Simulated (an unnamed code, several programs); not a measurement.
Wurtzite BaO (it has left that coordination), relaxed with r2SCAN in the unnamed code (plane waves, PAW): the symmetry is P6_3/mmc (No. 194, hexagonal); a = 4.538 Å, c = 5.577 Å in the conventional setting, 24.87 Å³ an atom. Ba has 5 O at 2.62–2.79 Å; O has 5 Ba at 2.62–2.79 Å. The cell was then scaled with its shape and fractional coordinates held, which makes it stiffer than a relaxed compression. Spin-unpolarised throughout. Whether this structure exists isn't addressed.

```csv
V (Å³/atom),E (meV/atom)
23.380,18.97
24.126,4.49
24.872,0.00
26.365,15.34
```

**Question.** Pass a cubic E = c₀ + c₁u + c₂u² + c₃u³, with u = V − 24.686 Å³, through these points.

**Answer.** c₀ = 0.26, c₁ = -2.881, c₂ = 8.020, c₃ = -0.5690 (meV and Å³).

**Question.** Where is the minimum, and what bulk modulus follows?

**Answer.** dE/du = 0 at u = +0.183, so V₀ = 24.87 Å³. B = V₀ d²E/dV² = 24.87 × (2c₂ + 6c₃u) = 24.87 × 15.414 = 383 meV/Å³, and 1 meV/Å³ is 0.16022 GPa: 61 GPa. A third-order Birch-Murnaghan fit to all five points gives 24.87 Å³ and 61 GPa.

**Question.** Predict the energy and the pressure at the withheld volume, 25.619 Å³.

**Answer.** With u = +0.933: E ≈ 4.09 meV and P = −dE/dV ≈ -1.70 GPa. The run gives 4.04 meV and, from its stress, -1.69 GPa.

Timing: 5 of the runs behind this (r2SCAN single point; inputs of 4 atoms) took 5.7 to 7.2 s of wall time each (median 6.7 s), on 2 threads of Arm Neoverse V1. Launch command: `dft run input.yaml --threads 2 --pin off --max-ram 2764MiB --backend cpu --events-out ev --progress --plain --runs-dir out`. The hosts were shared with other jobs. The unnamed code was a development build.
